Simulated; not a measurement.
Mg7FeS8, a cell with a point defect

```
Fe Mg S
1.0
     0.00000    5.25530    5.25530
     5.25530    0.00000    5.25530
     5.25530    5.25530    0.00000
Fe Mg S
1 7 8
Direct
  0.00000 0.00000 0.00000
  0.00000 0.00000 0.50000
  0.00000 0.50000 0.00000
  0.00000 0.50000 0.50000
  0.50000 0.00000 0.00000
  0.50000 0.00000 0.50000
  0.50000 0.50000 0.00000
  0.50000 0.50000 0.50000
  0.25000 0.25000 0.25000
  0.25000 0.25000 0.75000
  0.25000 0.75000 0.25000
  0.25000 0.75000 0.75000
  0.75000 0.25000 0.25000
  0.75000 0.25000 0.75000
  0.75000 0.75000 0.25000
  0.75000 0.75000 0.75000
```

Method: PBE, collinear spin; PAW, plane waves to 420 eV, 4×4×4 Γ-centred mesh, fermi-dirac occupations (width 0.0377 eV), atoms fixed.

Magnetic state (reached from a saved solution, and it need not be the lowest): Fe1 up.

(1) Give the spin moments.

(2) Is it stable against the elements?

(3) Which atom feels the largest force, and which way?

(4) Describe some of the short contacts.

(5) Is the cell too large or too small?

(6) Metal or insulator?

Origin: a cell with a point defect, so it need not be a known compound. Caveats: semilocal functionals often miss the gap of such magnets; the gap is not wide against the smearing.

Answers

(1) Fe1 +3.42 μB of spin moment in small spheres round the atoms, which read low; net size 4.00 μB a cell.

(2) -1.25 eV an atom against the elements' usual phases (free molecules for gases, crystals otherwise, with no correction for O₂ or N₂), so it is bound against them; other compounds may still compete. Relaxing would lower it.

(3) The largest is on S14 (and as large on other atoms): 0.29 eV/Å, components (-0.01, 0.29, -0.01). It makes 2° with the line to a nearest neighbour, Fe1 at 2.63 Å, pointing towards it.

(4) Fe–S at 2.63 Å: least valence density 0.27 e/Å³ and ELF 0.20 there. Mg–S at 2.63 Å: least valence density 0.16 e/Å³ and ELF 0.06 there. Both are smooth PAW fields, read partly inside the augmentation spheres.

(5) The pressure is -2.0 GPa (compression positive), so with the atoms held at these fractions the cell would first shrink.

(6) Counting bands on this mesh leaves a gap of 0.16 eV, but it is narrow, so a finer mesh and a narrower smearing would have to settle it.

Cost: the run behind this (16 atoms in its input) took 2.3 min of wall time on 2 threads (processor not recorded). The program was a development build.
